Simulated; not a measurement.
Run, AgH$_{3}$NCl

Input file of the program:

```yaml
crystal:
  lattice:
    - [4.109892, 0.0, 0.0]
    - [0.0, 5.756456, 0.0]
    - [-0.870535, 0.0, 6.565448]
  atoms:
    - { symbol: Ag, position: [0.66743, 0.25, 0.03322] }
    - { symbol: Ag, position: [0.33257, 0.75, 0.96678] }
    - { symbol: Cl, position: [0.0431, 0.25, 0.76817] }
    - { symbol: Cl, position: [0.9569, 0.75, 0.23183] }
    - { symbol: "N", position: [0.4612, 0.25, 0.315] }
    - { symbol: "N", position: [0.5388, 0.75, 0.685] }
    - { symbol: H, position: [0.633923, 0.25, 0.436314] }
    - { symbol: H, position: [0.366077, 0.75, 0.563686] }
    - { symbol: H, position: [0.335108, 0.398626, 0.313801] }
    - { symbol: H, position: [0.664892, 0.898626, 0.686199] }
    - { symbol: H, position: [0.664892, 0.601374, 0.686199] }
    - { symbol: H, position: [0.335108, 0.101374, 0.313801] }
  symmetry: { tolerance: 0.0003 }
kpoints:
  mp_grid: { grid: [5, 3, 3], shift: [0, 0, 0] }
  band_path:
    path:
      - [0.0, 0.0, 0.0]
      - [0.0, 0.5, 0.0]
      - [0.0, 0.5, 0.5]
      - [0.0, 0.0, 0.5]
      - [0.0, 0.0, 0.0]
      - [-0.5, 0.0, 0.5]
      - [-0.5, 0.5, 0.5]
      - [0.0, 0.5, 0.0]
      - [-0.5, 0.5, 0.0]
    npoints: 6
magnetization:
  noncollinear: true
  spin_orbit: true
scf:
  occupations: { method: gaussian, width: 0.0217 }
  lower_state_search: "off"
  max_iter: 200
hamiltonian:
  pseudopotentials: { kind: paw_fr }
  xc: pbe
basis:
  ecutwfc: 420
  fft_grid_basis: typed
output:
  forces: true
  stress: true
  eigenvalues: true
  bader: true
  populations: true
  elf: true
  write_potential: true
  volumetric_format: npy
  dos:
    e_range: [-12, 8]
    de: 0.05
    projected: { site_lists: { Ag: [Ag], Cl: [Cl], H: [H], "N": ["N"] } }
    method: { smearing: { sigma: 0.1, scheme: gaussian } }
checkpoint:
  read: saved_state
```

The saved state is an earlier solution for the same cell, perhaps on another mesh. The state carries no moments; the state need not be the lowest.

Output (shortened):

```
Pseudopotentials: kind: paw_fr
Pseudopotential: Ag, paw_fr, valence charge 19, recommended cutoff 420 eV (normal), Ag.paw#standard-fr
Pseudopotential: Cl, paw_fr, valence charge 7, recommended cutoff 420 eV (normal), Cl.paw#standard-fr
Pseudopotential: N, paw_fr, valence charge 5, recommended cutoff 420 eV (normal), N.paw#standard-fr
Pseudopotential: H, paw_fr, valence charge 1, recommended cutoff 420 eV (normal), H.paw#standard-fr
Functional definition: PBE
  exchange = pbe_x(kappa = kappa, mu = beta*pi^2/3)
  correlation = pbe_c(beta = beta)
Crystal: 12 atoms, lattice volume = 155.328 Å³
Basis set: ecut = 420 eV, 3041 PW (Γ), exchange–correlation on 60×80×90 points (8 copies of the dense FFT grid, shifted against one another)
Bands: 92, of which v1, the nominal top of the filled ones, is band 68 counted from 1 (67 counted from 0)
Symmetry: 4 space group operations + 4 with time reversal
Magnetic group: BNS 11.51 (UNI 58), of the structure as read, at distance tolerance 1.6e-3 Å
k-points: 16 of 45
Initial density: read from a saved state, or passed on in memory by an earlier SCF of this step, an earlier step, the calling program or the single point that the run made first
Functional: x = pbe(κ = 0.804, μ = 0.2195), c = pbe(β = 0.0667)
SCF iter   1: F=—  Δρ=4.74e-3  dr2=2.24e-3  dr2_m=0.00e0 (ungated)  |M|=0.00e0 ∫|m|=0.00e0 μB
SCF iter   2: F=—  Δρ=3.35e-3  dr2=1.11e-3  dr2_m=0.00e0 (ungated)  |M|=0.00e0 ∫|m|=0.00e0 μB
SCF iter   3: F=—  Δρ=1.59e-4  dr2=2.10e-5  dr2_m=0.00e0 (ungated)  |M|=0.00e0 ∫|m|=0.00e0 μB
SCF iter   4: F=—  Δρ=5.02e-5  dr2=4.07e-6  dr2_m=0.00e0 (ungated)  |M|=0.00e0 ∫|m|=0.00e0 μB
SCF iter   5: F=—  Δρ=1.80e-5  dr2=6.52e-7  dr2_m=0.00e0 (ungated)  |M|=0.00e0 ∫|m|=0.00e0 μB
SCF iter   6: F=-18212.7853 eV  Δρ=8.06e-6  dr2=7.62e-8  dr2_m=0.00e0 (ungated)  |M|=0.00e0 ∫|m|=0.00e0 μB
Magnetization: |M| = 0.0000 μB,  M = (+0.0000, +0.0000, +0.0000) μB
Absolute magnetization: 0.0000 μB (∫|m|)
  site 0: m = (+0.0000, +0.0000, +0.0000) μB, |m| = 0.0000 μB  (R = 0.89 Å)
  site 1: m = (+0.0000, +0.0000, +0.0000) μB, |m| = 0.0000 μB  (R = 0.89 Å)
  site 2: m = (+0.0000, +0.0000, +0.0000) μB, |m| = 0.0000 μB  (R = 1.03 Å)
  site 3: m = (+0.0000, +0.0000, +0.0000) μB, |m| = 0.0000 μB  (R = 1.03 Å)
  site 4: m = (+0.0000, +0.0000, +0.0000) μB, |m| = 0.0000 μB  (R = 0.41 Å)
  site 5: m = (+0.0000, +0.0000, +0.0000) μB, |m| = 0.0000 μB  (R = 0.41 Å)
  site 6: m = (+0.0000, +0.0000, +0.0000) μB, |m| = 0.0000 μB  (R = 0.41 Å)
  site 7: m = (+0.0000, +0.0000, +0.0000) μB, |m| = 0.0000 μB  (R = 0.41 Å)
  site 8: m = (+0.0000, +0.0000, +0.0000) μB, |m| = 0.0000 μB  (R = 0.41 Å)
  site 9: m = (+0.0000, +0.0000, +0.0000) μB, |m| = 0.0000 μB  (R = 0.41 Å)
  site 10: m = (+0.0000, +0.0000, +0.0000) μB, |m| = 0.0000 μB  (R = 0.41 Å)
  site 11: m = (+0.0000, +0.0000, +0.0000) μB, |m| = 0.0000 μB  (R = 0.41 Å)
Free energy (F): -18212.7853 eV
Harris-Foulkes:  -18212.7853 eV  (|F-HF|=9.44e-9)
Internal energy: -18212.7853 eV  (E = F + TS)
E sigma→0 (E₀):  -18212.7853 eV
Fermi energy:    5.1361 eV
--- Forces (eV/Å), atoms counted from 1 ---
  atom   1  Ag     0.4537     0.0000    -0.4622
  atom   2  Ag    -0.4537     0.0000     0.4622
  atom   3  Cl    -0.4367     0.0000     0.0500
  atom   4  Cl     0.4367     0.0000    -0.0500
  atom   5  N      1.0928     0.0000    -0.6596
  atom   6  N     -1.0928     0.0000     0.6596
  atom   7  H      0.7380     0.0000     0.8359
  atom   8  H     -0.7380     0.0000    -0.8359
  atom   9  H     -1.0688     0.4912     0.0746
  atom  10  H      1.0688     0.4912    -0.0746
  atom  11  H      1.0688    -0.4912    -0.0746
  atom  12  H     -1.0688    -0.4912     0.0746
--- Stress (GPa, compression-positive) ---
        3.7810       0.0000       0.9029
        0.0000       2.8118       0.0000
        0.9029       0.0000       3.2145
  P = ⅓ Tr σ = 3.2691 GPa (32.691 kbar)
--- Löwdin populations: 12 sites ---
  site symbol       q [e]
     0     Ag     18.4714
     1     Ag     18.4714
     2     Cl      7.5590
     3     Cl      7.5590
     4      N      5.7205
     5      N      5.7205
     6      H      0.6829
     7      H      0.6829
     8      H      0.6851
     9      H      0.6851
    10      H      0.6851
    11      H      0.6851
  spilling = 0.0058 (of n_electrons = 68.0000)
```

Origin: a known structure type with other elements, at an estimated volume, so it need not be a known compound.

Run time: the run behind this (12 atoms in its input) took 42 s on 4 threads (processor not recorded). The program was a development build.
